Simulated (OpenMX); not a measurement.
Runs of OpenMX 3.8.5 on GaF. It takes space group P4/mmm (No. 123, tetragonal). Conventional cell: a = 2.888 Å, b = 2.888 Å, c = 3.916 Å, α = 90.00°, β = 90.00°, γ = 90.00°. Ga (site symmetry 4/mmm) has 8 F at 2.83 Å and 4 Ga at 2.89 Å as nearest neighbours. F (site symmetry 4/mmm) has 8 Ga at 2.83 Å and 4 F at 2.89 Å as nearest neighbours. The cell was built by a generator and needn't be a form met in nature.

```tsv
task	level	spin	k mesh	SCF threshold	mesh quality	gap on the mesh (eV)	pressure (GPa)
single point	PBE+D3(BJ)	off	7 × 7 × 5	1e-08 Ha	not flagged	0.78	(a)
single point	PBE	off	7 × 7 × 5	1e-08 Ha	not flagged	0.78	-3.0
single point	PBE+D4	off	7 × 7 × 5	1e-08 Ha	not flagged	0.78	-5.0
single point	PBE+D3	off	7 × 7 × 5	1e-08 Ha	not flagged	0.78	-3.0
```

Alike in all rows: potentials or basis OpenMX 2013 PBE set, Ga7.0-s3p2d2, F6.0-s2p2d1, grid cutoff 500 Ry; cell as given; smearing fermi-dirac 0.05 eV.

Q: Fill in the values left out.

A: (a) -3.8.

Caveats: an odd mesh through Γ misses points on the zone boundary, where band edges often lie; the basis of atomic orbitals isn't converged, which shifts pressures, moduli and gaps.

A k mesh can miss the band edges, and the runs leave out spin-orbit coupling on Ga.

Wall-clock times with 2 atoms in the input: PBE single point, 1.7 min; PBE+D4 single point, 1.7 min; PBE+D3 single point, 1.7 min; PBE+D3(BJ) single point, 1.8 min. They ran on one thread of Intel Xeon 6975P-C (Granite Rapids). This isn't a like-for-like benchmark. The hosts were shared with other jobs, which can slow a run.
